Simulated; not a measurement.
YSc₃O₆ (P3m1) at 2 levels of theory

One geometry, relaxed with PBE; plane waves with PAW potentials, scalar-relativistic. No spin polarisation. Gaps are the least over mesh and band path; pressure is positive in compression.

```cif
data_structure
_symmetry_space_group_name_H-M 'P3m1'
_symmetry_Int_Tables_number 156
_cell_length_a 3.4659
_cell_length_b 3.4659
_cell_length_c 11.4145
_cell_angle_alpha 90.000
_cell_angle_beta 90.000
_cell_angle_gamma 120.000
_cell_volume 118.75
loop_
_atom_site_label
_atom_site_type_symbol
_atom_site_symmetry_multiplicity
_atom_site_Wyckoff_symbol
_atom_site_fract_x
_atom_site_fract_y
_atom_site_fract_z
_atom_site_occupancy
Y1 Y 1 b 0.33333 0.66667 0.11701 1
Sc1 Sc 1 c 0.66667 0.33333 0.37781 1
Sc2 Sc 1 c 0.66667 0.33333 0.86086 1
Sc3 Sc 1 b 0.33333 0.66667 0.62100 1
O1 O 1 c 0.66667 0.33333 0.18706 1
O2 O 1 c 0.66667 0.33333 0.67547 1
O3 O 1 b 0.33333 0.66667 0.33804 1
O4 O 1 b 0.33333 0.66667 0.82052 1
O5 O 1 a 0.00000 0.00000 0.99338 1
O6 O 1 a 0.00000 0.00000 0.50884 1
```

```csv
level,cutoff (eV),k mesh,gap (eV),pressure (GPa)
PBE,420,6×6×2,3.38,0.0
```

**Question.** What comes out on the same cell with r2SCAN?

**Answer.**
```
 level  cutoff (eV)  k mesh  gap (eV)  pressure (GPa)
r2SCAN          500   6×6×2      3.84            -3.3
```

The structure comes from a generated guess; another structure or a mixture of phases may lie lower.

Wall time of the runs with 10 atoms in the input, where recorded: PBE cell relaxation, 16 s; PBE single point, 42 s; r2SCAN single point, 56 s. They ran on 4 threads of Intel Xeon at 2.7 GHz. Launch command: `dft run input.yaml --threads 4 --pin off --max-ram 8192MiB --backend cpu --events-out ev --progress --plain --runs-dir out`. This isn't a like-for-like benchmark. The hosts were shared, and the program was a development build.
